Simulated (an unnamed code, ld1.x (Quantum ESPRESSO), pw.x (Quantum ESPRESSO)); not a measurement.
## What a changed setting does to a pw.x run (diamond Ge)

Potential: PAW, ld1.x (Quantum ESPRESSO) 7.5, PBEsol; core [Ar] 3d10, reference 4s1.5 4p2.5; waves: 4s (bound): rcut 1.45, rcutus 1.75 bohr; 4s channel at 2 Ry: rcut 1.45, rcutus 1.75 bohr; 4p (bound): rcut 1.55, rcutus 1.90 bohr; 4p channel at 1.45 Ry: rcut 1.55, rcutus 1.90 bohr; 4d channel at 0.1 Ry: rcut 1.50, rcutus 1.95 bohr; local part: all-electron potential smoothed inside 1.30 bohr (lloc = -1); core correction: Bessel-smoothed model core inside 1.18 bohr; augmentation: PSQ, inside the norm-conserving radii.

The reference run (k-mesh 8³, cutoffs 40/320 Ry, Fermi–Dirac 0.01 Ry, mixing_beta 0.4, conv_thr 1e-9, no spin) gives 0.19 GPa at 22.872 Å³/atom, where all-electron LAPW gives 0.03 GPa. This run, with its own iteration cap, changes electron_maxstep to 2, a wrong or extreme entry chosen on purpose.

```
&control
  calculation='scf', prefix='x', pseudo_dir='./', outdir='./tmp', tstress=.true., disk_io='none'
/
&system
  ibrav=0, nat=2, ntyp=1, ecutwfc=40, ecutrho=320, nbnd=11,
  occupations='smearing', smearing='fd', degauss=0.01
/
&electrons
  conv_thr=1e-09, mixing_beta=0.4, electron_maxstep=2
/
ATOMIC_SPECIES
Ge 1.0 Ge.UPF
CELL_PARAMETERS angstrom
  0.00000000 2.83858158 2.83858158
  2.83858158 0.00000000 2.83858158
  2.83858158 2.83858158 0.00000000
ATOMIC_POSITIONS crystal
Ge 0.0000 0.0000 0.0000
Ge 0.2500 0.2500 0.2500
K_POINTS automatic
8 8 8 0 0 0
```

```bash
pw.x < Ge.scf.in > Ge.scf.out
```

Q: How does the run end?

A: It does not reach self-consistency within its iteration cap.

```
Message from routine setup:
     using ibrav=0 with symmetry is DISCOURAGED, use correct ibrav instead
     lattice parameter (alat)  =       7.5860  a.u.
     unit-cell volume          =     308.6958 (a.u.)^3
     number of electrons       =         8.00
     number of Kohn-Sham states=           11
     kinetic-energy cutoff     =      40.0000  Ry
     charge density cutoff     =     320.0000  Ry
     scf convergence threshold =      1.0E-09
     Exchange-correlation= SLA  PW   PSX  PSC
     number of k points=    29  Fermi-Dirac smearing, width (Ry)=  0.0100
     iteration #  1     ecut=    40.00 Ry     beta= 0.40
     total energy              =    -322.07709009 Ry
     estimated scf accuracy    <       0.05126908 Ry
     iteration #  2     ecut=    40.00 Ry     beta= 0.40
     total energy              =    -322.07372361 Ry
     estimated scf accuracy    <       0.01260701 Ry
     convergence NOT achieved after   2 iterations: stopping
     Message from routine punch:
     Nothing written, as per user request (disk_io='none')
```

The run took about 2.9 s on one core of a shared host (Neoverse-V2, 96 threads, 742 GiB, load 32).
